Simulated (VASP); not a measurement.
# C: local potentials

C, P6_3/mmc (no. 194), 4 atoms in the cell. PBEsol, local potentials; PAW potentials C (PBE set).

## Input

INCAR.step1:
```
SYSTEM = C
PREC     = Accurate       ! precision mode
ENCUT    = 700            ! plane-wave cutoff, eV
EDIFF    = 1E-6           ! SCF threshold, eV
ISMEAR   = 0              ! smearing method
SIGMA    = 0.05           ! smearing width, eV
LASPH    = .TRUE.         ! aspherical terms in the spheres
LREAL    = .FALSE.        ! projectors in reciprocal space
ALGO     = Normal         ! electronic algorithm
NELM     = 120            ! most SCF steps
LWAVE    = .TRUE.         ! write WAVECAR
LCHARG   = .FALSE.        ! write CHGCAR
NBANDS   = 16             ! bands
KPAR     = 4            
GGA      = PS             ! functional
LVHAR    = .TRUE.        
```

INCAR.step2, as INCAR.step1 but for:
```
- LWAVE = .TRUE.
- LVHAR = .TRUE.
+ ISTART = 1
+ LWAVE = .FALSE.
+ LVTOT = .TRUE.
```

KPOINTS:
```
Automatic mesh
0
Gamma
  18 18 6
  0 0 0
```

POSCAR:
```
C
1.0
    2.4610000000      0.0000000000      0.0000000000
   -1.2305000000      2.1312885187      0.0000000000
    0.0000000000      0.0000000000      6.7080000000
C
4
Direct
    0.0000000000      0.0000000000      0.2500000000
    0.0000000000      0.0000000000      0.7500000000
    0.3333333333      0.6666666667      0.2500000000
    0.6666666667      0.3333333333      0.7500000000
```

Commands (each step's output is kept before the next begins):
```
cat potpaw_PBE.64/C/POTCAR > POTCAR
cp INCAR.step1 INCAR
mpirun -np 4 vasp_std > vasp.out
mv LOCPOT LOCPOT.hartree
cp INCAR.step2 INCAR
mpirun -np 4 vasp_std > vasp.out
mv LOCPOT LOCPOT.total
```

## Result

- Top filled level over the potential at the emptiest point (eV): -3.88
- Mean exchange-correlation potential (eV): -10.56
- Exchange-correlation potential at the emptiest point (eV): -5.39

Limits: the top filled level is the valence top on the mesh where the run has a gap and the Fermi level where it has none, and both move with the k mesh.

VASP 6.6.1 took 41 s on 4 cores (Intel Xeon 6975P-C (Granite Rapids)), a shared host.
